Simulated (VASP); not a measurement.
Wanted: the native input for a VASP 6.6.1 run.

| Item | Value |
| --- | --- |
| Task | relaxation of the atoms |
| Functional | r2SCAN |
| Potentials or basis | VASP PAW PBE potentials, release 64 (Sr_sv, O) |
| Cutoff | 520 eV |
| k mesh | 7 × 7 × 1 |
| Occupations | gaussian, width 0.03 eV |
| Spin | no spin polarisation |
| Dipole correction | yes |
| Further INCAR settings | ALGO = Normal; EDIFF = 1e-06; IBRION = 2; EDIFFG = -0.01; NSW = 90 |

The structure of SrO lies in POSCAR:

```
SrO
1.0
    3.6543561400      0.0000000000      0.0000000000
    0.0000000000      3.6543561400      0.0000000000
    0.0000000000      0.0000000000     21.7520600000
Sr O
4 4
Direct
    0.0000000000      0.0000000000      0.3218086000
    0.5000000000      0.5000000000      0.4406028700
    1.0000000000      1.0000000000      0.5593971300
    0.5000000000      0.5000000000      0.6781914000
    0.5000000000      0.5000000000      0.3218086000
    0.0000000000      1.0000000000      0.4406028700
    0.5000000000      0.5000000000      0.5593971300
    0.0000000000      1.0000000000      0.6781914000
```

The cell was built by a generator and needn't be a form met in nature.

The input as run:

INCAR

```
PREC = Accurate ; ENCUT = 520
EDIFF = 1E-6 ; ISMEAR = 0
SIGMA = 0.03 ; LREAL = F
LASPH = T ; NELM = 120
ALGO = Normal ; ISIF = 2
LWAVE = F ; LCHARG = F
LDIPOL = T ; IDIPOL = 3
DIPOL = 0.5 0.5 0.500 ; METAGGA = R2SCAN
LMIXTAU = T ; IBRION = 2
NSW = 90 ; EDIFFG = -0.01
KPAR = 2
```

KPOINTS

```
Automatic mesh
0
Gamma
  7 7 1
```

Potentials or basis: VASP PAW PBE potentials, release 64 (Sr_sv, O).

Command:

```console
$ cat potpaw_PBE.64/Sr_sv/POTCAR potpaw_PBE.64/O/POTCAR > POTCAR
$ mpirun -np 2 vasp_std > vasp.out
```

Results of the run:

| Item | Value |
| --- | --- |
| Energy gained by relaxing | 5.4 meV/atom |
| Ionic steps | 13 |
| Largest force after relaxing | 0.007 eV/Å |
| Band gap on the k mesh | 2.87 eV, direct |

Caveat: the PAW data sets were made with another functional, which shifts forces and pressure a little.

Wall time 38 min on 2 MPI ranks on AMD EPYC 9R45 (Zen 5), with other jobs on the host, peak memory 0.43 GiB a rank.
